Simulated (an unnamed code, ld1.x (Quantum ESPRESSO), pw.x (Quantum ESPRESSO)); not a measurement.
Equation-of-state test of one PAW potential (Au (Z = 79))

```json
{"Element": "gold (Au)", "Generator": "ld1.x (Quantum ESPRESSO) 7.5", "Type": "PAW", "Functional": "PBE", "Relativity": "scalar-relativistic", "Frozen core": "[Kr] 4d10 4f14", "Valence charge": "19", "Reference configuration": "5s2 5p6 5d10 6s1 6p0", "Partial waves": "5s (bound): rcut 1.40, rcutus 1.95 bohr; 6s (bound): rcut 1.40, rcutus 1.95 bohr; 5p (bound): rcut 1.40, rcutus 1.45 bohr; 6p (bound, empty): rcut 1.40, rcutus 1.45 bohr; 5d (bound): rcut 1.70, rcutus 1.85 bohr; 5d channel at 0.2 Ry: rcut 1.70, rcutus 1.85 bohr", "Local potential": "all-electron potential smoothed inside 1.15 bohr (lloc = -2)", "Core correction": "Bessel-smoothed model core inside 1.40 bohr", "Augmentation charge": "BESSEL, radius 1.10 bohr"}
```

Crystal test: fcc Au in pw.x 7.5, no spin, 14³ k-points, Fermi–Dirac smearing 0.01 Ry, cutoffs 100/800 Ry. The reference is all-electron LAPW (unnamed code) with the same functional, mesh and smearing; V0 and B0 come from Birch–Murnaghan fits to the pressures at five volumes. Errors are pseudo minus all-electron; Δ is the rms difference of the E(V) curves that follow from these fits, minima aligned, over ±6 % about the mean V0. Mesh and smearing are coarse, so the numbers serve the comparison and aren't converged zero-temperature values; the lattice is a test structure that the element need not adopt.

| V (Å³/atom) | P all-electron (GPa) | P pseudo (GPa) |
| --- | --- | --- |
| 17.249 | 6.44 | 5.71 |
| 17.703 | 2.17 | 1.52 |
| 18.157 | -1.41 | -1.98 |
| 18.611 | -4.40 | -4.90 |
| 19.065 | -6.89 | -7.33 |

All-electron: a0 = 4.158 Å (V0 = 17.97 Å³/atom), B0 = 139.3 GPa.

Pseudopotential: mean pressure error (GPa): -0.58; a0 (Å): 4.152; a0 error (%): -0.15; B0 error (%): +0.5; Δ (meV/atom): 2.4. Atomic configuration tests: test run stopped at test 4 of 7 (negative rho).

Problem. At the middle volume, how do free energy and pressure move when the wave cutoff is lowered (ecutrho held at 800 Ry)?

Solution.

```tsv
cutoff (Ry)	shift of F (meV/atom)	shift of P (GPa)
45	+119.0	-1.90
60	+32.2	-0.96
80	+4.6	+0.04
```

The run at the middle volume (104 k-points, 10 iterations) took about 50 s on one core of a shared host (Intel(R) Xeon(R) Platinum 8488C, 192 threads, 744 GiB, load 34).
